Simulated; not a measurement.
# CaSi₃Ir: from a trial structure to a relaxed crystal

Level of theory: DFT PBE, scalar-relativistic, plane waves, PAW. Cutoff 420 eV, Γ-centred k mesh, Gaussian smearing, no spin polarisation in the final step.

The start puts CaSi₃Ir on the ilmenite structure type (R-3, No. 148), with Ca in place of Ti, Ir in place of Fe, Si in place of O, at a guessed volume.

```
CELL_PARAMETERS angstrom
3.02930 1.74896 5.59293
-3.02930 1.74896 5.59293
0.00000 -3.49793 5.59293
ATOMIC_POSITIONS crystal
Ca 0.85355 0.85355 0.85355
Ca 0.14645 0.14645 0.14645
Si 0.77860 0.04915 0.43770
Si 0.04915 0.43770 0.77860
Si 0.43770 0.77860 0.04915
Si 0.22140 0.95085 0.56230
Si 0.95085 0.56230 0.22140
Si 0.56230 0.22140 0.95085
Ir 0.64458 0.64458 0.64458
Ir 0.35542 0.35542 0.35542
```

Cell and atoms relax at zero pressure; the relaxation can't lower the symmetry of the start. After a coarse first stage the cell is made exact in the group found at 0.06 Å.

Energies over the elements count from the elements' standard structures at the same level, with no empirical corrections.

(1) What does it relax into?

(2) What are its volume, energy, density and gap?

Answers

(1) It keeps R-3 (No. 148), but not the shape of the type it started on. Conventional cell: a = 7.022 Å, c = 13.595 Å. Around Ca lie 9 Si at 3.06–3.28 Å, 1 Ir at 3.20 Å and 3 Si at 3.51 Å (next Ca at 4.06 Å); around Si lie 3 Si at 2.35–2.40 Å and 2 Ir at 2.48–2.51 Å; around Ir lie 6 Si at 2.48–2.51 Å, 1 Ir at 2.90 Å and 1 Ca at 3.20 Å.

```xyz
10
Lattice="3.5108 2.0270 4.5317 -3.5108 2.0270 4.5317 0.0000 -4.0539 4.5317" Properties=species:S:1:pos:R:3 pbc="T T T"
Ca    0.0000    0.0000   11.4440
Ca    0.0000    0.0000    2.1511
Si   -1.0894    2.0000    9.2289
Si    2.2767   -0.0565    9.2289
Si   -1.1873   -1.9434    9.2289
Si    1.0894   -2.0000    4.3662
Si   -2.2767    0.0565    4.3662
Si    1.1873    1.9434    4.3662
Ir    0.0000    0.0000    8.2485
Ir    0.0000    0.0000    5.3466
```

(2) The volume per atom is 19.35 Å³ and the density is 5.43 g/cm³. The energy over the elements is -0.19 eV/atom and the gap on the 6×6×6 mesh is 0 eV (a metal).

The final run used a 6×6×6 mesh on its 10-atom cell and 0.10 eV smearing. The k mesh leaves about 4 meV/atom of noise in metals. Spin–orbit coupling is left out. Symmetry constrained the relaxation, so the result can be a saddle point.

Cost: 3 runs of about 2.7 core-minutes in all, on Intel Xeon 6975P-C (Granite Rapids) (shared hosts).